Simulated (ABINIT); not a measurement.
Crystal: Ta2S.

```xyz
3
Lattice="2.8048 0.0000 0.0000 0.0000 2.8048 0.0000 0.0000 0.0000 7.5337" Properties=species:S:1:pos:R:3 pbc="T T T"
Ta    1.4024    1.4024    1.4007
Ta    1.4024    1.4024    6.1330
S     1.4024    1.4024    3.7669
```

The cell was built by a generator and needn't be a form met in nature.

| Item | Value |
| --- | --- |
| Program | ABINIT 10.8.3 (patched build) |
| Task | single point |
| Functional | PBE |
| Potentials or basis | JTH PAW PBE v2.0 |
| Cutoff | 544 eV |
| k mesh | 9 × 9 × 4 |
| Occupations | fermi-dirac, width 0.05 eV |
| Spin | no spin polarisation |

On this cell: pressure -0.1 GPa; largest force 0.028 eV/Å; band gap on the k mesh none (metal or under the smearing width).

The same run follows on a disturbed copy (atoms moved at random, drawn with an rms of 0.05 Å):

```
CELL_PARAMETERS angstrom
2.80481 0.00000 0.00000
0.00000 2.80481 0.00000
0.00000 0.00000 7.53372
ATOMIC_POSITIONS crystal
Ta 0.50808 0.47259 0.18606
Ta 0.50332 0.48553 0.81893
S 0.50406 0.50916 0.49640
```

Question: What changes?

Answer: The energy (extrapolated to zero smearing) moves by +4.5 meV/atom; pressure -0.2 GPa; largest force 0.706 eV/Å; band gap on the k mesh none (metal or under the smearing width).

Forces in eV/Å, atoms in the order of the input:
```
Ta   0.029 -0.123 -0.139
Ta  -0.017  0.039 -0.562
S   -0.011  0.084  0.701
```

Stress tensor (GPa, compression positive):
```
-0.37 -0.01  0.09
-0.01 -0.44 -0.05
 0.09 -0.05  0.22
```

Of two timed runs behind this (PBE single point; inputs of 3 atoms), the shorter needed 63 s of wall time and the longer 4.2 min, on one thread of Arm Neoverse V1. Launch command: `abinit run.abi > log 2>&1`. The hosts were shared with other jobs, which can slow a run.
